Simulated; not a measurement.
## RuSe: from a trial structure to a relaxed crystal

All numbers below come from an electronic-structure code, DFT PBE, scalar-relativistic, plane waves, PAW. Cutoff 420 eV, Γ-centred k mesh, Gaussian smearing, no spin polarisation in the final step.

This is the end of a relaxation of cell and atoms.

```xyz
2
Lattice="3.6156 0.0000 0.0000 -1.8078 3.1312 0.0000 0.0000 0.0000 3.0323" Properties=species:S:1:pos:R:3 pbc="T T T"
Ru    0.0000    0.0000    0.0000
Se    1.8078    1.0437    1.5162
```

Energies over the elements count from the elements' standard structures at the same level, with no empirical corrections.

(1) What space group does it have?

(2) What is its formation energy per atom?

(3) Is it a metal?

## Answers

(1) P-6m2 (No. 187). Conventional cell: a = 3.616 Å, c = 3.032 Å. Around Ru lie 6 Se at 2.58 Å and 2 Ru at 3.03 Å; Se has 6 Ru at 2.58 Å and 2 Se at 3.03 Å.

(2) 0.34 eV/atom.

(3) Yes, bands cross the Fermi level on the 18×18×18 mesh.

The final run used a 18×18×18 mesh on its 2-atom cell and 0.10 eV smearing. For metals, differences of a few meV/atom aren't resolved. The cell came from a trial start, so RuSe may not exist in this structure.

Cost: 3 runs of about 2.7 core-minutes in all, on Arm Neoverse V1 (shared hosts).